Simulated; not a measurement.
# Computed properties of Lu2AsN (ordering on rocksalt)

All numbers come from an electronic-structure code. (Calculated; non-magnetic; the phase may be known or hypothetical.)

The cell is Lu2AsN as one 4-atom ordering (P4/mmm) on the rocksalt lattice; cell and atoms were relaxed with r2SCAN. It is tetragonal, P4/mmm (No. 123); a = 3.718 Å, c = 5.295 Å in the conventional setting, 18.30 Å³ an atom. N is surrounded by 6 Lu at 2.63–2.65 Å; Lu is surrounded by 4 As at 2.63 Å and 2 N at 2.65 Å; As is surrounded by 6 Lu at 2.63–2.65 Å; Lu is surrounded by 4 N at 2.63 Å and 2 As at 2.65 Å.

```
N Lu As
1.0
     3.71821    0.00000    0.00000
     0.00000    3.71821    0.00000
     0.00000    0.00000    5.29495
N Lu As
1 2 1
Direct
  0.00000 0.00000 0.00000
  0.00000 0.00000 0.50000
  0.50000 0.50000 0.00000
  0.50000 0.50000 0.50000
```

Relaxed lattice by functional, symmetry kept:
```
functional  k mesh  a (Å)  c (Å)  volume (Å³/atom)
       PBE   6×6×4  3.735  5.325             18.57
    r2SCAN   6×6×4  3.718  5.295             18.30
```

On this one geometry the levels give:
```csv
level,k mesh,gap (eV),kind,edges,least direct gap (eV),rough cost
PBE,8×8×6,none (overlap 0.96),–,–,–,40 core-seconds
PBE+SOC,8×8×6,none (overlap 0.87),–,–,–,4 core-minutes
r2SCAN,8×8×6,none (overlap 0.64),–,–,–,80 core-seconds
```
All runs use a smearing of 0.02 eV.
Wave cutoffs: 420 eV, 500 eV (r2SCAN).
Costs come from shared machines and give only the order; PBE's includes the band path.

r2SCAN gives no gap: the lowest nominally empty band dips 0.64 eV below the top of the last filled one (its bottom at M, the top at Γ), so the cell is a metal or semimetal at this level. With PBE+SOC the bands overlap by 0.87 eV (counted from 1, band 70 peaks at Γ and band 71 bottoms out at M): no gap.

No level opens a gap, but no hybrid is among them, and semilocal functionals can close a real gap.

Only the levels marked +SOC include spin-orbit coupling.
